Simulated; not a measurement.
## YSn3: the change of energy above given cell and pressure with volume ratio

Results calculated with an electronic-structure code, not measured. Plane-wave density functional theory, PAW datasets, Gaussian smearing 0.05 eV: equation of state, the given cell scaled in volume with shape and atoms relaxed at each volume.

The cell before it is scaled or strained (space group Pm-3m, No. 221):
```
cell vectors (Å)
   4.7253     0.0000     0.0000
   0.0000     4.7253     0.0000
   0.0000     0.0000     4.7253
atoms (fractions of the cell vectors)
Y   0.00000  0.00000  0.00000
Sn  0.00000  0.50000  0.50000
Sn  0.50000  0.50000  0.00000
Sn  0.50000  0.00000  0.50000
```

Settings of every row: paw set soft_2; functional PBE; spin treatment none; moment partition spheres; spin axis none; wave cutoff 420 eV; k mesh 8x8x8; symmetry use detected.

Atom hubbard u: 0 on all atoms.

| row | volume ratio | V (Å³/atom) | energy above given cell (meV per atom) | pressure (GPa) |
| --- | --- | --- | --- | --- |
| 1 | 0.945 | 24.927 | ? | ? |
| 2 | 0.96 | 25.323 | 8.16 | 2.533 |
| 3 | 0.98 | 25.85 | 1.97 | 1.2 |
| 4 | 1 | 26.378 | 0 | -0.01 |
| 5 | 1.02 | 26.905 | 1.86 | -1.097 |
| 6 | 1.04 | 27.433 | 7.11 | -2.067 |
| 7 | 1.07 | 28.224 | 20.56 | -3.337 |
| 8 | 1.1 | 29.015 | 39.84 | -4.42 |

Question: what energy above given cell and pressure should row 1 give?

Worked fit of energy above given cell. Take u = (V_r/V)^(2/3) − 1 with V_r = 26.905 Å³ an atom, which is twice the finite (Eulerian) strain; such expansions in the strain, on which the Birch-Murnaghan equation of state is built, carry the rest volume and the bulk modulus. The shown rows have u = 0.04123, 0.02703, 0.01328, 0, -0.01287, -0.0314, -0.04909. Least squares give energy above given cell = 1.855 − 275.93 × u + 10282.5 × u² + 2886 × u³ meV per atom; a parabola predicts inner rows, each left out in turn, worse (root mean square 0.074 against 0.013 meV per atom). The rows lie off it by 0.00, 0.00, -0.01, 0.01, 0.01, -0.01, 0.00. Its lowest point lies at u = 0.0133, or V = 26.38 Å³ an atom, and the curvature there gives the bulk modulus with shape and atoms relaxed, B = (4/9)(1 + u)² E″(u)/V = 57.7 GPa. The withheld row has u = 0.05223, so the fit gives 1.855 − 275.93 × (0.05223) + 10282.5 × (0.05223)² + 2886 × (0.05223)³ = 15.90 meV per atom.

The calculation gave 15.8 meV per atom. The fit lies 0.10 meV per atom (0.25 % of the column's range) above it; its largest miss of a shown row is 0.01 meV per atom. This row lies beyond the range of the fit.

Worked fit of pressure. Take u = (V_r/V)^(2/3) − 1 with V_r = 26.905 Å³ an atom, which is twice the finite (Eulerian) strain; such expansions in the strain, on which the Birch-Murnaghan equation of state is built, carry the rest volume and the bulk modulus. The shown rows have u = 0.04123, 0.02703, 0.01328, 0, -0.01287, -0.0314, -0.04909. Least squares give pressure = −1.0926 + 78.698 × u + 223.75 × u² GPa; a straight line predicts inner rows, each left out in turn, worse (root mean square 0.16 against 0.0052 GPa). The rows lie off it by 0.001, 0.002, -0.002, -0.004, 0.001, 0.006, -0.003 (root mean square 0.0032 GPa). The pressure vanishes at u = 0.0134, or V = 26.37 Å³ an atom, and there the bulk modulus with shape and atoms relaxed is B = −V dP/dV = (2/3)(1 + u) dP/du = 57.2 GPa. The withheld row has u = 0.05223, so the fit gives −1.0926 + 78.698 × (0.05223) + 223.75 × (0.05223)² = 3.628 GPa.

The calculation gave 3.63 GPa. The fit lies 0.002 GPa (0.025 % of the column's range) below it; its largest miss of a shown row is 0.006 GPa. This row lies beyond the range of the fit.

Timing: 8 of the runs behind this (PBE single point; inputs of 4 atoms) took 3.2 to 27 s of wall time each (median 3.6 s), on 2 threads of Arm Neoverse V1. Launch command: `dft run input.yaml --threads 2 --pin off --max-ram 2662MiB --backend cpu --events-out ev --progress --plain --runs-dir out`. The hosts were shared with other jobs. The program was a development build.
